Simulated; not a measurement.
Method: DFT PBE, scalar-relativistic, plane waves, PAW. All cells share a 420 eV cutoff and Γ-centred k meshes spaced at most about 0.3 Å⁻¹ (about 0.25 or finer for metals, 2π included). No spin polarisation.

These are static total energies at zero pressure.

Task: Which of these relaxed structures of InTe4W is the lowest in energy?
A.

```
In Te W
1.0
     4.76396    0.00000    0.00000
     0.00000    4.76396    0.00000
     0.00000    0.00000    7.67280
In Te W
1 4 1
Cartesian
  0.0000 0.0000 0.0000
  2.3820 0.0000 5.4551
  0.0000 2.3820 2.2177
  2.3820 0.0000 2.2177
  0.0000 2.3820 5.4551
  2.3820 2.3820 3.8364
```

B.

```
In Te W
1.0
     3.25976    0.00000    0.00000
     0.00000    3.25976    0.00000
     0.00000    0.00000   16.40578
In Te W
1 4 1
Cartesian
  0.0000 0.0000 0.0000
  1.6299 1.6299 2.7717
  0.0000 0.0000 9.9040
  0.0000 0.0000 6.5018
  1.6299 1.6299 13.6341
  1.6299 1.6299 8.2029
```

Result: B. The other, A, lies 131 meV/atom higher. Forms: B P4/mmm; A P4/mmm. Counting Te atoms around In and W (those within 1.25 times the shortest such distance or 1.15 times the sum of covalent radii, 1.27 where that leaves under three; the shortest distance is added where it exceeds 1.18 times the sum of covalent radii): B has In 8 from 3.6 Å, W 8; A has In 8, W 8. Both come from invented guesses. Even the lowest of the cells shown lies +0.11 eV/atom against the elements.

Weakly bound directions are ill-defined at this level, which has no dispersion term (P4/mmm at 29.1 Å³/atom), and this can change margins and order among such cells. These runs have no spin–orbit coupling, which can matter for Te and W. Cells relaxed within their symmetry can be saddle points. Some structure types and database cells were kept out of the candidates from the start, so a known form may be missing.
